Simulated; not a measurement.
**How far is PAW off for CsI?**

```
Cs I
1.0
     0.00000    3.92710    3.92710
     3.92710    0.00000    3.92710
     3.92710    3.92710    0.00000
Cs I
1 1
Direct
  0.00000 0.00000 0.00000
  0.50000 0.50000 0.50000
```

Atoms are numbered in the order listed.

The cell was built from the rocksalt type and relaxed in the same program, and has space group Fm-3m; it needn't be a known or the stable phase.

No spin–orbit coupling, which matters for the heavy atoms here.

Methods: DFT, PBE, PAW with the program's default frozen-core files, scalar-relativistic; DFT, PBE, all-electron PAW with datasets made for the crystal, scalar-relativistic; DFT, PBE, all-electron LAPW, scalar-relativistic.

For PAW: a Γ-centred 9×9×9 k mesh, Fermi–Dirac smearing of 0.05 eV, cutoff 420 eV, no spin polarisation. The crystal-made all-electron datasets (AE datasets) take a cutoff of 160 eV at this cell. LAPW targets a basis error of 0.25 meV/atom. The runs share mesh, smearing and spin set-up. Plane-wave (PAW) pressures include the program's estimate of the Pulay term.

Stress and pressure are positive in compression.

Levels count from the top of the valence band.

| quantity | PAW | AE datasets | LAPW |
| --- | --- | --- | --- |
| pressure (GPa) | 0.00 | 0.00 | 0.01 |
| band gap (eV) | 3.871 | 3.870 | 3.870 |
| highest filled level at L (eV) | -0.308 | -0.308 | -0.308 |
| lowest empty level at L (eV) | 5.831 | 5.831 | 5.831 |
| highest filled level at K (eV) | -0.205 | -0.205 | -0.205 |
| lowest empty level at K (eV) | 5.112 | 5.112 | 5.112 |
| highest filled level at Γ (eV) | 0.000 | 0.000 | 0.000 |
| lowest empty level at Γ (eV) | 3.871 | 3.870 | 3.870 |

Run times: 3 timed runs behind this (inputs of 2 atoms) took 11 to 19 s of wall time each, on one thread of Arm Neoverse V2. Launch command: `dft run input.yaml --threads 1 --pin off --max-ram 2048MiB --backend cpu --events-out ev --progress --plain --runs-dir out`. The hosts were shared, and the program was a development build.
